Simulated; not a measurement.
All numbers below come from DFT PBE, scalar-relativistic, plane waves, PAW. All cells share a 420 eV cutoff and Γ-centred k meshes spaced at most about 0.3 Å⁻¹ (about 0.25 or finer for metals, 2π included). No spin polarisation in the final relaxations.

All energies are static (0 K, no zero-point motion). All come from trial cells, and lower structures may exist.

Task: Order these relaxed structures of AlB₂Ru₂ by energy, lowest first, with the energy over the lowest of them.
1.

```
Al B Ru
1.0
     3.54333    0.00000    0.00000
    -1.77166    3.06861    0.00000
     0.00000    0.00000    5.32668
Al B Ru
1 2 2
Direct
  0.66667 0.33333 0.00000
  0.66667 0.33333 0.50000
  0.33333 0.66667 0.00000
  0.00000 0.00000 0.73653
  0.00000 0.00000 0.26347
```

2.

```
Al B Ru
1.0
    -1.88561    1.88561    4.03721
     1.88561   -1.88561    4.03721
     1.88561    1.88561   -4.03721
Al B Ru
1 2 2
Direct
  0.00000 0.00000 0.00000
  0.60827 0.60827 0.00000
  0.39173 0.39173 0.00000
  0.75000 0.25000 0.50000
  0.25000 0.75000 0.50000
```

3.

```
Al B Ru
1.0
     2.90072    0.00000    0.00000
    -1.45036    2.51210    0.00000
     0.00000    0.00000    8.11375
Al B Ru
1 2 2
Direct
  0.00000 0.00000 0.95452
  0.33333 0.66667 0.75243
  0.66667 0.33333 0.75243
  0.00000 0.00000 0.55036
  0.00000 0.00000 0.25781
```

Result: 2 (0 meV/atom), 1 (429 meV/atom), 3 (499 meV/atom). Forms: 2 I4/mmm; 1 P-6m2; 3 P6mm. Counting B atoms around Al and Ru (those within 1.25 times the shortest such distance or 1.15 times the sum of covalent radii, 1.27 where that leaves under three; a plus sign parts nearer from farther groups; the shortest distance is added where it exceeds 1.18 times the sum of covalent radii; a slash parts the counts of unlike sites): cell 2 has Al 8+2 from 2.8 Å, Ru 4; cell 1 has Al 3, Ru 6; cell 3 has Al 6, Ru 6/12+12 from 4.3 Å. Cell 2 holds B–B pairs (shortest 1.75 Å); cell 3 holds B–B nets (shortest 1.67 Å) (bonds between like non-metal atoms; other contacts aren't counted).

Cells relaxed within their symmetry can be saddle points. Some structure types and database cells were kept out of the candidates from the start, so a known form may be missing.

Timing: 3 of the runs behind this (PBE cell relaxation; inputs of 5 atoms) took 2.1 to 3.5 min of wall time each, on one thread of Intel Xeon at 2.5 GHz (Skylake/Cascade Lake). Launch command: `dft run input.yaml --threads 1 --pin off --max-ram 2560MiB --backend cpu --events-out ev --progress --plain --runs-dir out`. The hosts were shared, and the program was a development build.
